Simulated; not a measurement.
## Every step of a relaxation of MgPd (CsCl type)

DFT, PBE, PAW with the program's default frozen-core files, scalar-relativistic; a Γ-centred 13×13×13 k mesh, Fermi–Dirac smearing of 0.05 eV, no spin polarisation. The run relaxes cell and atoms at a target pressure of 0 GPa.

Command: `dft run input.yaml --threads 1 --pin off --max-ram 2048MiB --backend cpu --events-out ev --progress --plain --runs-dir out` It took 13 s on 1 thread of Intel(R) Xeon(R) Platinum 8259CL CPU @ 2.50GHz (Skylake/Cascade Lake), on a shared host, peak memory 0.4 GiB.

```yaml
crystal:
  lattice:
    - [3.2904665161, 0.0, 0.0]
    - [0.0, 3.2904665161, 0.0]
    - [0.0, 0.0, 3.2904665161]
  atoms:
    - { symbol: Mg, position: [0.0, 0.0, 0.0] }
    - { symbol: Pd, position: [0.5, 0.5, 0.5] }
kpoints:
  mp_grid: { grid: [13, 13, 13] }
scf:
  occupations: { method: fermi_dirac, width: 0.05 }
hamiltonian:
  xc: pbe
  pseudopotentials: { kind: paw }
output:
  forces: true
  stress: true
relax:
  f_tol: 0.005
  max_steps: 50
  cell: {}
```

Each step lists its free energy a cell above the last geometry, the pressure, the cell vectors (Å), and Cartesian positions (Å) with forces (eV/Å).

The first step:

```
step 1  dF = 77.88 meV  P = -7.07 GPa
  cell 3.2905 0.0000 0.0000  0.0000 3.2905 0.0000  0.0000 0.0000 3.2905
  Mg 0.0000 0.0000 0.0000   0.0000 0.0000 0.0000
  Pd 1.6452 1.6452 1.6452   0.0000 0.0000 0.0000
```

Problem. Where does the relaxation end, and by which steps?

Solution. After 5 geometries, with conventional a, b, c = 3.189, 3.189, 3.189 Å, at 16.210 Å³/atom (-9.00 % against the start) in space group Pm-3m, with a shortest distance of 2.761 Å. The further steps:
```
step 2  dF = 29.54 meV  P = 5.81 GPa
  cell 3.1307 0.0000 0.0000  0.0000 3.1307 0.0000  0.0000 0.0000 3.1307
  Mg 0.0000 0.0000 0.0000   0.0000 0.0000 0.0000
  Pd 1.5654 1.5654 1.5654   0.0000 0.0000 0.0000
step 3  dF = 0.92 meV  P = -0.88 GPa
  cell 3.1988 0.0000 0.0000  0.0000 3.1988 0.0000  0.0000 0.0000 3.1988
  Mg 0.0000 0.0000 0.0000   0.0000 0.0000 0.0000
  Pd 1.5994 1.5994 1.5994   0.0000 0.0000 0.0000
step 4  dF = 0.01 meV  P = -0.08 GPa
  cell 3.1896 0.0000 0.0000  0.0000 3.1896 0.0000  0.0000 0.0000 3.1896
  Mg 0.0000 0.0000 0.0000   0.0000 0.0000 0.0000
  Pd 1.5948 1.5948 1.5948   0.0000 0.0000 0.0000
step 5  dF = 0.00 meV  P = 0.00 GPa
  cell 3.1886 0.0000 0.0000  0.0000 3.1886 0.0000  0.0000 0.0000 3.1886
  Mg 0.0000 0.0000 0.0000   0.0000 0.0000 0.0000
  Pd 1.5943 1.5943 1.5943   0.0000 0.0000 0.0000
step 6  dF = 0.84 meV  P = 0.02 GPa  (same geometry on a basis chosen anew; earlier energies don't compare to the last digit)
  cell 3.1886 0.0000 0.0000  0.0000 3.1886 0.0000  0.0000 0.0000 3.1886
  Mg 0.0000 0.0000 0.0000   0.0000 0.0000 0.0000
  Pd 1.5943 1.5943 1.5943   0.0000 0.0000 0.0000
```
